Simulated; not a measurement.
# Calculated 97Mo nuclear quadrupole resonance for Mo₂N under strain

Cell: a structure deposited in the COD, relaxed with PBE at fixed cell and then changed (z stretched by 2 %, ions relaxed).

```cif
data_structure
_symmetry_space_group_name_H-M 'P 1'
_symmetry_Int_Tables_number 1
_cell_length_a 5.0464
_cell_length_b 5.0464
_cell_length_c 5.0464
_cell_angle_alpha 130.818
_cell_angle_beta 130.818
_cell_angle_gamma 72.102
_cell_volume 71.97
loop_
_atom_site_label
_atom_site_type_symbol
_atom_site_fract_x
_atom_site_fract_y
_atom_site_fract_z
_atom_site_occupancy
Mo1 Mo 0.25867 0.25867 0.00000 1
Mo2 Mo 0.00867 0.50867 0.50000 1
Mo3 Mo 0.49133 0.99133 0.50000 1
Mo4 Mo 0.74133 0.74133 0.00000 1
N5 N 0.00000 0.00000 0.00000 1
N6 N 0.75000 0.25000 0.50000 1
```

Atom numbers follow the list; atoms alike are taken as one site, whose name carries the number of the first.

All values are calculated (DFT, PBE, plane waves and PAW, scalar-relativistic, 420 eV cutoff, Γ-centred 16×16×16 k-points, Fermi–Dirac smearing 0.05 eV), not measured.

97Mo: I = 5/2, Q = 255.0 mb (year-2017 value). Static lattice, zero field.

Problem. Predict the zero-field 97Mo lines of each site.

Solution. For I = 5/2 and η = 0 the lines are 3|C_Q|/20 and twice that; η pulls their ratio below 2. At large η the states mix, and weaker lines appear at sums of the main ones; lines under 5 % of the strongest are left out.

| site | atoms | V_zz (10²¹ V/m²) | C_Q (MHz) | η | line frequencies (MHz) |
| --- | --- | --- | --- | --- | --- |
| Mo | 1, 2, 3, 4 | -4.36 | -26.9 | 0.83 | 6.35, 7.32, 13.7 |

Problem. And for Mo-95 (I = 5/2, Q = -22.00 mb) on Mo?

Solution. C_Q scales with Q to 2.32 MHz, with lines at 0.548, 0.631, 1.18 MHz.

The run finds no gap above 0.1 eV (a metal, or nearly one), so the gradients can move by 10 % or more with the k-mesh. Without spin–orbit coupling (the program notes it for Mo) the gradients can shift by some per cent, and by up to a factor of two, as the program warns.

Timing: the run behind this (6 atoms in its input) needed 1.9 min on one thread of Intel Xeon 6975P-C (Granite Rapids), with a peak memory of 1.1 GiB. Launch command: `dft run input.yaml --threads 1 --pin off --max-ram 3072MiB --backend cpu --events-out ev --progress --plain --runs-dir out`. The host was shared, and the program was a development build.
